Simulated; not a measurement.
Theory: DFT PBE, scalar-relativistic, plane waves, PAW. All cells share a 420 eV cutoff and Γ-centred k meshes spaced at most about 0.3 Å⁻¹ (about 0.25 or finer for metals, 2π included). No spin polarisation.

Each guess is relaxed in cell and atoms at zero pressure, on a coarse mesh first where it starts far from rest and then on a converged one. The steps can't lower the symmetry of the start, but it can rise. Energies are static (0 K, no zero-point motion).

Two unrelaxed guesses for GaB2As2:

Guess 1.

Space group P-4m2 (No. 115). a = 4.336 Å, b = 4.336 Å, c = 4.842 Å, α = 90.00°, β = 90.00°, γ = 90.00°
```csv
atom,site,symmetry,x,y,z
Ga,1d,-4m2,0.0000,0.0000,0.5000
B,2g,2mm.,0.0000,0.5000,0.1007
As,2g,2mm.,0.0000,0.5000,0.5696
```

Guess 2.

Space group I4/mmm (No. 139). a = 4.036 Å, b = 4.036 Å, c = 9.871 Å, α = 90.00°, β = 90.00°, γ = 90.00°
```csv
atom,site,symmetry,x,y,z
Ga,2a,4/mmm,0.0000,0.0000,0.0000
B,4e,4mm,0.0000,0.0000,0.3750
As,4d,-4m2,0.0000,0.5000,0.2500
```

Question: Do they relax into the same structure? If not, which is lower?

Answer: No. Guess 2 ends lower, by 0.35 eV/atom. Guess 1: P-4m2 at 18.2 Å³/atom → P4/mmm at 15.8 Å³/atom; Guess 2: I4/mmm at 16.1 Å³/atom → I4/mmm at 13.9 Å³/atom. The shortest distance is 2.09 Å (Ga–B) in the end of guess 1 and 1.75 Å (B–B) in the end of guess 2. The end of guess 2 holds B–B pairs (shortest 1.75 Å); in the end of guess 1 the shortest B–B distance is 2.95 Å. End of guess 1. Conventional cell: a = 4.171 Å, c = 4.540 Å. Ga is surrounded by 4 B at 2.09 Å; B is surrounded by 2 Ga at 2.09 Å and 2 As at 2.27 Å; As is surrounded by 2 B at 2.27 Å. End of guess 2. Conventional cell: a = 4.261 Å, c = 7.679 Å. Ga is surrounded by 8 As at 2.87 Å and 10 B at 2.97–3.14 Å; B has 1 B at 1.75 Å, 4 As at 2.37 Å and 5 Ga at 2.97–3.14 Å; As has 4 B at 2.37 Å and 4 Ga at 2.87 Å.

Ends held by symmetry can be saddle points. Neither end is the lowest form computed: that has space group P-3m1 (No. 164) and lies 271 meV/atom below the better end. Even the lowest of the cells shown lies +0.65 eV/atom against the elements. In I4/mmm, P4/mmm an odd number of electrons in the primitive cell allows no gap without spin; a larger cell or a magnetic state could open one. Some types were kept out of the candidates beforehand, so the set may lack a known form.
